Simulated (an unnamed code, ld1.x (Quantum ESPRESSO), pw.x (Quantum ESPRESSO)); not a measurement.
**Equation-of-state test of one TM potential (tin)**

ld1.x (Quantum ESPRESSO) 7.5 input, shortened:

```
&input
   title='Sn', zed=50., rel=1, dft='PBE', iswitch=3,
   config='[Kr] 4d10 5s2 5p2 5d-2'
 /
 &inputp
   pseudotype=2, tm=.true., lloc=-1, rcloc=1.90,
   nlcc=.true., rcore=2.20
 /
3
5S  1  0   2.00   0.00  2.20  2.20  0.0
5P  2  1   2.00   0.00  2.35  2.35  0.0
5D  3  2  -2.00  -0.10  2.45  2.45  0.0
 &test
   configts(1)='5s2 5p2'
 /
```

Atomic tests: cutoffs needed: 12 Ry and 30 Ry (the cutoffs (Ry, on a coarse ladder) from which the occupation-weighted sum of valence levels, in a spherical-Bessel basis at the reference potential, stays within 10 and 1 mRy of its value at 400 Ry); ghost test: ghost state, extra bound levels that the all-electron valence spectrum of the same l lacks: s at -9.4 eV; a true bound ghost makes a file unfit for plane-wave use (spherical-Bessel basis up to 400 Ry, 20 bohr box); configuration tests: 3 of 7 tests not solved or not reliable.

Crystal test: sc Sn in pw.x 7.5, no spin, 11³ k-points, Fermi–Dirac smearing 0.01 Ry, cutoffs 50/200 Ry. The reference is all-electron LAPW (unnamed code) with the same functional, mesh and smearing; V0 and B0 come from Birch–Murnaghan fits to the pressures at five volumes. Errors are pseudo minus all-electron; Δ is the rms difference of the E(V) curves that follow from these fits, minima aligned, over ±6 % about the mean V0. Mesh and smearing are coarse, so the numbers serve the comparison and aren't converged zero-temperature values; the lattice is a test structure that the element need not adopt.

All-electron: a0 = 3.093 Å (V0 = 29.58 Å³/atom), B0 = 45.2 GPa.

**Question.** How far does the potential miss the all-electron equation of state?

**Answer.** mean pressure error (GPa): -0.72; a0 (Å): 3.072; a0 error (%): -0.66; B0 error (%): -8.5; Δ (meV/atom): 5.6. This is a poor potential for the solid. Note: ghost state, extra bound levels that the all-electron valence spectrum of the same l lacks: s at -9.4 eV. A true bound ghost makes a file unfit for plane-wave use. Atomic configuration tests: 3 of 7 tests not solved or not reliable. The logarithmic derivative shows an extra or strongly shifted pseudo pole above the reference energy (s near -0.69 Ry, d near 1.56 Ry).

```tsv
V (Å³/atom)	P all-electron (GPa)	P pseudo (GPa)
28.358	2.11	0.98
29.104	0.76	-0.15
29.850	-0.40	-1.11
30.596	-1.41	-1.93
31.343	-2.28	-2.63
```

**Question.** At the middle volume, how do free energy and pressure move when the wave cutoff is lowered (ecutrho kept at four times it)?

**Answer.**

```json
{"cutoff (Ry)": "22", "shift of F (meV/atom)": "+901.8", "shift of P (GPa)": "-13.42"}
{"cutoff (Ry)": "30", "shift of F (meV/atom)": "+111.5", "shift of P (GPa)": "-3.02"}
{"cutoff (Ry)": "40", "shift of F (meV/atom)": "+10.6", "shift of P (GPa)": "-0.07"}
```

Input at the middle volume:

```
&control
  calculation='scf', prefix='x', pseudo_dir='./', outdir='./tmp', tstress=.true., disk_io='none'
/
&system
  ibrav=0, nat=1, ntyp=1, ecutwfc=50, ecutrho=200, nbnd=9,
  occupations='smearing', smearing='fd', degauss=0.01
/
&electrons
  conv_thr=1e-09, mixing_beta=0.4, electron_maxstep=70
/
ATOMIC_SPECIES
Sn 1.0 Sn.UPF
CELL_PARAMETERS angstrom
  3.10204513 0.00000000 0.00000000
  0.00000000 3.10204513 0.00000000
  0.00000000 0.00000000 3.10204513
ATOMIC_POSITIONS crystal
Sn 0.0000 0.0000 0.0000
K_POINTS automatic
11 11 11 0 0 0
```

```bash
pw.x < Sn.scf.in > Sn.scf.out
```

Lines of the output:

```
Message from routine setup:
     using ibrav=0 with symmetry is DISCOURAGED, use correct ibrav instead
     lattice parameter (alat)  =       5.8620  a.u.
     unit-cell volume          =     201.4378 (a.u.)^3
     number of electrons       =         4.00
     number of Kohn-Sham states=            9
     kinetic-energy cutoff     =      50.0000  Ry
     charge density cutoff     =     200.0000  Ry
     scf convergence threshold =      1.0E-09
     Exchange-correlation= PBE
     number of k points=    56  Fermi-Dirac smearing, width (Ry)=  0.0100
     iteration #  1     ecut=    50.00 Ry     beta= 0.40
     total energy              =      -7.24910616 Ry
     estimated scf accuracy    <       4.22492607 Ry
     iteration #  2     ecut=    50.00 Ry     beta= 0.40
     total energy              =      -8.54611654 Ry
     estimated scf accuracy    <       0.84432253 Ry
     iteration #  3     ecut=    50.00 Ry     beta= 0.40
     total energy              =      -8.34315177 Ry
     estimated scf accuracy    <       0.42009553 Ry
     iteration #  4     ecut=    50.00 Ry     beta= 0.40
     total energy              =      -8.24109463 Ry
     estimated scf accuracy    <       1.10684459 Ry
     iteration #  5     ecut=    50.00 Ry     beta= 0.40
     total energy              =      -8.46836256 Ry
     estimated scf accuracy    <       0.27923711 Ry
     iteration #  6     ecut=    50.00 Ry     beta= 0.40
     total energy              =      -8.42503713 Ry
     estimated scf accuracy    <       0.29884451 Ry
     iteration #  7     ecut=    50.00 Ry     beta= 0.40
     total energy              =      -8.42928655 Ry
     estimated scf accuracy    <       0.19096542 Ry
     iteration #  8     ecut=    50.00 Ry     beta= 0.40
     total energy              =      -8.43050992 Ry
     estimated scf accuracy    <       0.21481926 Ry
     [... 13 iterations left out ...]
     iteration # 22     ecut=    50.00 Ry     beta= 0.40
     total energy              =      -8.41144499 Ry
     estimated scf accuracy    <       0.00026715 Ry
     iteration # 23     ecut=    50.00 Ry     beta= 0.40
     total energy              =      -8.41147324 Ry
     estimated scf accuracy    <       0.00001400 Ry
     iteration # 24     ecut=    50.00 Ry     beta= 0.40
     total energy              =      -8.41144084 Ry
     estimated scf accuracy    <       0.00052489 Ry
     iteration # 25     ecut=    50.00 Ry     beta= 0.40
     total energy              =      -8.41146335 Ry
     estimated scf accuracy    <       0.00001358 Ry
     iteration # 26     ecut=    50.00 Ry     beta= 0.40
     total energy              =      -8.41146390 Ry
     estimated scf accuracy    <       0.00000136 Ry
     iteration # 27     ecut=    50.00 Ry     beta= 0.40
     total energy              =      -8.41146398 Ry
     estimated scf accuracy    <       0.00000006 Ry
     iteration # 28     ecut=    50.00 Ry     beta= 0.40
     total energy              =      -8.41146399 Ry
     estimated scf accuracy    <          1.7E-09 Ry
     iteration # 29     ecut=    50.00 Ry     beta= 0.40
     the Fermi energy is     4.8506 ev
!    total energy              =      -8.41146399 Ry
     estimated scf accuracy    <          2.2E-10 Ry
     smearing contrib. (-TS)   =      -0.01287332 Ry
     The total energy is F=E-TS. E is the sum of the following terms:
     one-electron contribution =       2.82239007 Ry
     hartree contribution      =       0.33191720 Ry
     xc contribution           =      -3.80867442 Ry
     ewald contribution        =      -7.74422352 Ry
     convergence has been achieved in  29 iterations
          total   stress  (Ry/bohr**3)                   (kbar)     P=      -11.08
     Message from routine punch:
     Nothing written, as per user request (disk_io='none')
```

The run at the middle volume (56 k-points, 29 iterations) took about 20 s on one core of a shared host (Neoverse-V1, 32 threads, 247 GiB, load 20).
